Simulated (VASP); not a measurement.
Here is a VASP 6.6.1 calculation.

Contents of INCAR:

```
SYSTEM = AlGaAs2
PREC = Accurate
ENCUT = 520
EDIFF = 1E-7
ISMEAR = -1
SIGMA = 0.112
LREAL = .False.
LASPH = .True.
NELM = 100
ALGO = Normal
ISIF = 2
LWAVE = .False.
LCHARG = .True.
GGA = PS
LELF = .True.
LVHAR = .True.
NBANDS = 21
```

The input KPOINTS:

```
Automatic mesh
0
Gamma
  4 4 4
  0 0 0
```

File POSCAR:

```
AlGaAs2
1.0
    2.0066904829      1.1585632905      6.5457005996
   -2.0066904829      1.1585632905      6.5457005996
    0.0000000000     -2.3171265810      6.5457005996
Al Ga As
1 1 2
Direct
    1.0400459653      0.0444554559     -0.0988238911
    0.4516248566      0.4498433162      0.5922995074
    0.4387690246      0.4245680303      0.2671932661
    0.8416308873      0.8559016482      0.9323042158
```

Potentials or basis: VASP PAW PBE potentials, release 64 (Al, Ga_d, As).

Command:

```console
$ cat potpaw_PBE.64/Al/POTCAR potpaw_PBE.64/Ga_d/POTCAR potpaw_PBE.64/As/POTCAR > POTCAR
$ mpirun -np 1 vasp_std > vasp.out
```

Question: Estimate the largest force.

Answer: 1.162 eV/Å.

Question: Predict the pressure.

Answer: -0.5 GPa.

Question: Predict the band gap on the k mesh.

Answer: 0.58 eV, indirect (least direct gap 0.61 eV).

Forces on the atoms (eV/Å):
```
Al   0.302  0.340  1.070
Ga  -0.301  0.972 -0.080
As  -0.331 -0.702 -0.390
As   0.330 -0.610 -0.599
```

Caveat: the k mesh is coarse (spacing up to 0.46 Å⁻¹), so the values aren't converged; the PAW data sets were made with another functional, which shifts forces and pressure a little. A k mesh can miss the band edges.

The PBEsol single point behind this (4 atoms in its input) took 2.4 min (wall time) on one MPI rank of AMD EPYC 9R45 (Zen 5). The host was shared, so the time is rough.
